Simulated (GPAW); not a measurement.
Runs of GPAW 26.7.0 on CrN. Symmetry: Pm-3m, No. 221, cubic system. The conventional cell has a = 2.606 Å, b = 2.606 Å, c = 2.606 Å, α = 90.00°, β = 90.00°, γ = 90.00°. Around Cr (site symmetry m-3m) lie 8 N at 2.26 Å. N (site symmetry m-3m) has 8 Cr at 2.26 Å as nearest neighbours. The cell comes from a database or a generator and needn't be the stable form of this composition.

| cell | site radius | gap on the mesh (eV) | moment (μB) |
| --- | --- | --- | --- |
| Pm-3m, 8.85 Å³/atom | 1.072 | none | (a) |
| Pm-3m, 8.5 Å³/atom | 1.058 | none | 0.88 |
| Pm-3m, 9.03 Å³/atom | 1.079 | none | 0.98 |
| Pm-3m, 8.68 Å³/atom | 1.065 | none | 0.93 |

Alike in all rows: task magnons; level LDA; potentials or basis the program's PAW data sets (release 1.2.1) made for this functional, pw; spin collinear, ferromagnetic start; k mesh 8 × 8 × 8; cutoff (eV) 550; smearing fermi-dirac 0.05 eV.

Problem. Fill in the values left out.

Solution. (a) 0.96.

Caveats: the number of bands moves the energies at small q by some ten meV; the exchange constants hang on this mesh and on the site radius; magnon energies are noisy on this mesh; the moment fell far below its start of 4 μB, so a state of higher moment may lie lower in energy; a cell with one magnetic atom can't hold antiferromagnetic order, which such compounds often take.

A gap of «none» marks a metal or a gap under the smearing width.

Timing: 4 timed runs behind this (inputs of 2 atoms) needed 1.8 to 2 min of wall time each, on one thread of Arm Neoverse V2. The hosts were shared with other jobs, which can slow a run.
